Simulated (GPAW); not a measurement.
# TePt (F-43m) in GPAW: single point with PBE

Aim: the single point of TePt with PBE.

Everything below comes from runs of GPAW 26.7.0. Logs are shortened: lines on timing, memory, paths and dates and some standing lists are left out, and cuts for length are marked. The log counts tension as positive stress, the text compression.

## (1) Starting point

It takes space group F-43m (No. 216, cubic). The conventional cell has a = 5.746 Å, b = 5.746 Å, c = 5.746 Å, α = 90.00°, β = 90.00°, γ = 90.00°. Te (site symmetry -43m) has 4 Pt at 2.49 Å as nearest neighbours. Pt (site symmetry -43m) is surrounded by 4 Te at 2.49 Å.

The cell was built by a generator and needn't be a form met in nature.

## (2) Single point, PBE

Contents of run.py:

```python
from ase import Atoms
from ase.dft.bandgap import bandgap
from ase.io import write
from ase.units import GPa
from gpaw import GPAW, PW

atoms = Atoms(['Te', 'Pt'],
              cell=[[0.0, 2.87302816, 2.87302816],
                    [2.87302816, 0.0, 2.87302816],
                    [2.87302816, 2.87302816, 0.0]],
              scaled_positions=[[0.75, 0.75, 0.75],
                                [0.0, 0.0, 0.0]],
              pbc=True)

calc = GPAW(mode=PW(450),
            xc='PBE',
            kpts={'size': (7, 7, 7), 'gamma': True},
            occupations={'name': 'fermi-dirac', 'width': 0.05},
            nbands=22,
            maxiter=120,
            txt='gpaw.txt')
atoms.calc = calc
energy = atoms.get_potential_energy()
forces = atoms.get_forces()
stress = atoms.get_stress()
calc.write('gs.gpw')
write('result.traj', atoms)
print(f'Energy: {energy:.6f} eV')
print('Forces (eV/A):')
print(forces.round(4))
print('Stress (GPa):', (stress / GPa).round(3))
print('Fermi level:', round(calc.get_fermi_level(), 4), 'eV')
print(f'Gap: {bandgap(calc)[0]:.4f} eV, direct: {bandgap(calc, direct=True)[0]:.4f} eV')
```

Potentials or basis: GPAW PAW data sets (gpaw-data 1.2.1), pw.

Launch:

```bash
OMP_NUM_THREADS=1 python run.py
```

gpaw.txt:

```text
__  _  _
 | _ |_)|_||  |
 |__||  | ||/\| - 26.7.0

Input parameters:
  mode=PW(ecut=450.00000000000006),
  kpts=MonkhorstPack(size=(7, 7, 7), gamma=True),
  maxiter=120,
  nbands=22,
  occupations=Occupations(name='fermi-dirac', width=0.05),
  xc=XC(name='PBE')

Diagonalizing LCAO Hamiltonian
Converting LCAO to pw mode

                    Te

       Pt

Atoms  # Å, Bohr magnetons
|   | symbol |        x |        y |        z |    initial magnetic moments |
|---|--------|----------|----------|----------|-----------------------------|
| 0 |     Te | 4.309542 | 4.309542 | 4.309542 | ( 0.0000,  0.0000,  0.0000) |
| 1 |     Pt | 0.000000 | 0.000000 | 0.000000 | ( 0.0000,  0.0000,  0.0000) |

Unit cell  # Å
| periodic |        x |        y |        z |  lengths |    angles |
|----------|----------|----------|----------|----------|-----------|
|      yes | 0.000000 | 2.873028 | 2.873028 | 4.063075 | 60.000000 |
|      yes | 2.873028 | 0.000000 | 2.873028 | 4.063075 | 60.000000 |
|      yes | 2.873028 | 2.873028 | 0.000000 | 4.063075 | 60.000000 |

Number of symmetries: 24
Symmetry operations  # r_c * U_cc + t_c -> r_c
|    | kind |            matrix            |
|----|------|------------------------------|
|  0 |  E   |  1, 0, 0,  0, 1, 0,  0, 0, 1 |
|  1 |  σ   |  1, 0, 0,  0, 0, 1,  0, 1, 0 |
|  2 |  σ   |  1, 0,-1,  0, 1,-1,  0, 0,-1 |
|  3 |  C3  |  1, 0,-1,  0, 0,-1,  0, 1,-1 |
|  4 |  C3  |  1,-1, 0,  0,-1, 1,  0,-1, 0 |
|  5 |  σ   |  1,-1, 0,  0,-1, 0,  0,-1, 1 |
|  6 |  σ   |  0, 1, 0,  1, 0, 0,  0, 0, 1 |
|  7 |  C3  |  0, 1, 0,  0, 0, 1,  1, 0, 0 |
|  8 |  C2  |  0, 1,-1,  1, 0,-1,  0, 0,-1 |
|  9 |  S4  |  0, 1,-1,  0, 0,-1,  1, 0,-1 |
| 10 |  C3  |  0, 0, 1,  1, 0, 0,  0, 1, 0 |
| 11 |  σ   |  0, 0, 1,  0, 1, 0,  1, 0, 0 |
| 12 |  S4  |  0, 0,-1,  1, 0,-1,  0, 1,-1 |
| 13 |  C3  |  0, 0,-1,  0, 1,-1,  1, 0,-1 |
| 14 |  S4  |  0,-1, 1,  1,-1, 0,  0,-1, 0 |
| 15 |  C2  |  0,-1, 1,  0,-1, 0,  1,-1, 0 |
| 16 |  C3  |  0,-1, 0,  1,-1, 0,  0,-1, 1 |
| 17 |  S4  |  0,-1, 0,  0,-1, 1,  1,-1, 0 |
| 18 |  S4  | -1, 1, 0, -1, 0, 1, -1, 0, 0 |
| 19 |  C3  | -1, 1, 0, -1, 0, 0, -1, 0, 1 |
| 20 |  C3  | -1, 0, 1, -1, 1, 0, -1, 0, 0 |
| 21 |  S4  | -1, 0, 1, -1, 0, 0, -1, 1, 0 |
| 22 |  σ   | -1, 0, 0, -1, 1, 0, -1, 0, 1 |
| 23 |  C2  | -1, 0, 0, -1, 0, 1, -1, 1, 0 |

BZ-sampling:
  Number of BZ points: 343
  Number of IBZ points: 20

  Monkhorst-Pack size: [7, 7, 7]
  Monkhorst-Pack shift: [0, 0, 0]

K-points  # in reciprocal-cell coordinates
|     |                                coordinates |     weight |
|-----|--------------------------------------------|------------|
|   0 | (  0.00000000,   0.00000000,   0.00000000) | 0.00291545 |
|   1 | (  0.14285714,   0.14285714,   0.00000000) | 0.01749271 |
|   2 | (  0.14285714,   0.14285714,   0.14285714) | 0.02332362 |
|   3 | (  0.28571429,   0.14285714,   0.14285714) | 0.03498542 |
|   4 | (  0.28571429,   0.28571429,   0.00000000) | 0.01749271 |
|   5 | (  0.28571429,   0.28571429,   0.14285714) | 0.06997085 |
|   6 | (  0.28571429,   0.28571429,   0.28571429) | 0.02332362 |
|   7 | (  0.42857143,  -0.28571429,  -0.28571429) | 0.03498542 |
|   8 | (  0.42857143,   0.28571429,  -0.42857143) | 0.13994169 |
|   9 | (  0.42857143,   0.28571429,  -0.28571429) | 0.06997085 |
| ... |                                            |            |
|  19 | (  0.42857143,   0.42857143,   0.42857143) | 0.02332362 |

Plane wave coefficients: 1040
Cutoff: 450.00000000000006 eV

Spin-components: 1 (collinear spins)
Bands:           22
Projectors:      11
Spin-degeneracy: 2
Datatype:        complex128

Parallelization:
  kpt:    1
  domain: 1
  band:   1

Density:
  Valence electrons: 22.0
  Components: 1
  Grid points: [20 20 20]
  Charge: 0.0  # |e|

Potential:
  Grid points: [20 20 20]

species:
  Te:
    name:    Tellurium
    Z:       52.0
    valence: 6
    core:    46
    charge:  0.0  # [|e|]
    compensation charges:
      type: gauss
      rc: 0.36  # [Å]
      lmax: 2
    cutoffs:
      filter: 2.09  # [Å]
      core: 3.17  # [Å]
    projectors
    | kind |    occ | energy [eV] | rcut [Å] |
    |------|--------|-------------|----------|
    |   5s |  2.000 |     -15.089 |    1.180 |
    |   5p |  4.000 |      -5.955 |    1.196 |
    |    s |        |      12.123 |    1.180 |
    |    p |        |      21.256 |    1.196 |
    |    d |        |       0.000 |    1.238 |

    Using partial waves for Te as LCAO basis

  Pt:
    name:    Platinum
    Z:       78.0
    valence: 16
    core:    62
    charge:  0.0  # [|e|]
    compensation charges:
      type: gauss
      rc: 0.41  # [Å]
      lmax: 2
    cutoffs:
      filter: 2.26  # [Å]
      core: 2.26  # [Å]
    projectors
    | kind |    occ | energy [eV] | rcut [Å] |
    |------|--------|-------------|----------|
    |   6s |  1.000 |      -5.628 |    1.307 |
    |   5p |  6.000 |     -56.051 |    1.371 |
    |   6p |  0.000 |      -0.845 |    1.371 |
    |   5d |  9.000 |      -6.153 |    1.307 |
    |    s |        |      21.583 |    1.307 |
    |    d |        |      21.058 |    1.307 |

    Using partial waves for Pt as LCAO basis

Reference energy: -685166.046201  # eV

eigensolver:
  PPCG
  Converge bands: occupied
  niter=2

density mixing:
  MSR1-Mixer
  Pratt-step length: 0.05
  Maximum mixing coefficient: 0.75
  Old densities: 10
  SVD Regularization: 0.005
  Good broyden scale: 1.0
  Trust region scale: 1.0
  Backstep threshold: 4.0
  History deletion threshold: 6.0
  Fourier metric: weight=20.0, sigma=0.015

occupation numbers:
  Fermi-Dirac:
    width: 0.0500  # eV

poisson solver:
  ecut: 3600.0000000000005  # eV

xc functional:
  name: PBE with 2 nearest neighbor stencil

convergence criteria:
- Maximum [total energy] change in last 3 cyles: 0.0005 eV / valence electron
- Maximum integral of absolute [dens]ity change: 0.0001 electrons / valence electron
- Maximum integral of absolute [eigenst]ate change: 4e-08 eV^2 / valence electron
maximum number of iterations: 120

SCF iterations
|iter     | |      energy | eigst |  dens |
|---------|-|-------------|-------|-------|
|iter:   1| |   -9.779671 | +0.27 |       |
|iter:   2| |   -9.730440 | -2.04 | -1.22 |
|iter:   3| |   -9.529107 | -2.30 | -1.26 |
|iter:   4| |   -9.521946 | -3.24 | -1.81 |
|iter:   5| |   -9.519955c| -3.72 | -2.21 |
|iter:   6| |   -9.520119c| -4.60 | -2.81 |
|iter:   7| |   -9.520147c| -5.74 | -3.40 |
|iter:   8| |   -9.520148c| -7.11 | -4.20c|
|iter:   9| |   -9.520148c| -7.96c| -4.71c|

Converged in 9 steps
Energy contributions relative to reference atoms: (reference = -685166.046201)

Energy contributions:
  Kinetic:          24.615124
  Coulomb:         -22.354600
  Zero:             -0.599449
  External:          0.000000
  Xc:              -11.173168
  Entropy:          -0.016111
  Spinorbit:         0.000000
  ----------------------------
  Free energy:      -9.528203
  Extrapolated:     -9.520148

dipole moment: (-14.090548, -14.090548, -14.090548)  # |e|*Ang

Fermi level: 8.145
Eigenvalues  # (at kpt = [0.000, 0.000, 0.000])
| band index |      eig [eV] | occ [0-2] |
|------------|---------------|-----------|
|          0 |       -44.856 |     2.000 |
|          1 |       -44.856 |     2.000 |
|          2 |       -44.856 |     2.000 |
|          3 |        -5.593 |     2.000 |
|          4 |         2.398 |     2.000 |
|          5 |         2.398 |     2.000 |
[... 9 lines left out ...]
|         15 |        14.007 |     0.000 |
|         16 |        16.981 |     0.000 |
|        ... |               |           |
|         21 |        21.037 |     0.000 |

No gap
No difference between direct/indirect transitions

Forces  # eV/Ang
|        x |        y |        z |
|----------|----------|----------|
|  0.00000 | -0.00000 |  0.00000 |  # Te   0
| -0.00000 | -0.00000 | -0.00000 |  # Pt   1

Stress tensor  # eV/Ang^3
|         x |         y |         z |
|-----------|-----------|-----------|
| -0.105648 |  0.000000 | -0.000000 |
|  0.000000 | -0.105648 |  0.000000 |
| -0.000000 |  0.000000 | -0.105648 |

# Writing to gs.gpw (mode='')
```

Run time: 9 s. Hardware: 1 thread of Arm Neoverse V1, shared host; peak memory 0.13 GiB.

What came out:

| Property | Result |
| --- | --- |
| Free energy | -9.5282 eV |
| Pressure | 16.9 GPa |
| Band gap on the k mesh | none (metal or under the smearing width) |

Caveat: the cutoff is short for stress and forces, so pressures can be off by a GPa or more; so large a pressure means that the cell lies far from this level's equilibrium, or that cutoff or potentials fall short.
